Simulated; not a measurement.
The calculation used DFT PBE, scalar-relativistic, plane waves, PAW. Settings: cutoff 420 eV, Γ-centred meshes spaced at most about 0.3 Å⁻¹, and about 0.25 Å⁻¹ or finer for metals (2π included), Gaussian smearing. Spin is collinear in cells that carry moments; the others ran without spin or lost their moments.

All energies are static (0 K, no zero-point motion).

Compare these two cells of Ti4Pb, each relaxed at this level.

A. (parallel moments up to 0.7 μB)

```xyz
5
Lattice="-3.1327 3.1327 3.1327 3.1327 -3.1327 3.1327 3.1327 3.1327 -3.1327" Properties=species:S:1:pos:R:3 pbc="T T T"
Ti    1.5663   -1.5663    1.5663
Ti    1.5663    1.5663    1.5663
Ti    1.5663    1.5663   -1.5663
Ti   -1.5663    1.5663    1.5663
Pb    0.0000    0.0000    0.0000
```

B. (no moments)

```xyz
5
Lattice="4.7075 0.0000 0.0000 0.0000 4.7075 0.0000 0.0000 0.0000 4.7075" Properties=species:S:1:pos:R:3 pbc="T T T"
Ti    0.0000    0.0000    0.0000
Ti    2.3537    0.0000    0.0000
Ti    0.0000    2.3537    0.0000
Ti    0.0000    0.0000    2.3537
Pb    2.3537    2.3537    2.3537
```

Task: Which is lower in energy, and by how much?

Result: B is lower, by 0.33 eV/atom. A has space group Im-3m (No. 229), 24.6 Å³/atom and no gap on its mesh; B has space group Pm-3m (No. 221), 20.9 Å³/atom and no gap. Counting all near atoms (those within 1.25 times the shortest distance at each site; a plus sign parts nearer from farther groups; a slash parts the counts of unlike sites), A has Ti 2+6, Pb 8 and B has Ti 2/6, Pb 12+8. Their magnetic states differ too. The denser one is the lower, and pressure would at first widen the difference. Even the lower one lies +0.73 eV/atom against the reference forms of the elements (uncorrected), so neither is stable at this level. In A, Ti has 2 Pb at 2.71 Å and 6 Ti at 3.13 Å; Pb has 8 Ti at 2.71 Å. In B, around Ti on a site of symmetry m-3m lie 6 Ti at 2.35 Å; Ti on a site of symmetry 4/mmm has 2 Ti at 2.35 Å, 4 Pb at 3.33 Å and 8 Ti at 3.33 Å; Pb is surrounded by 12 Ti at 3.33 Å. Both come from invented guesses. The lowest form computed isn't among them: it has space group C2/m (No. 12), 19.3 Å³/atom and lies 0.65 eV/atom below the best shown.

Spin–orbit coupling, which can matter for Pb, is left out. The magnetic state reached may not be the lowest. Cells relaxed within their symmetry can be saddle points. Some types were kept out of the candidates beforehand, so the set may lack a known form.
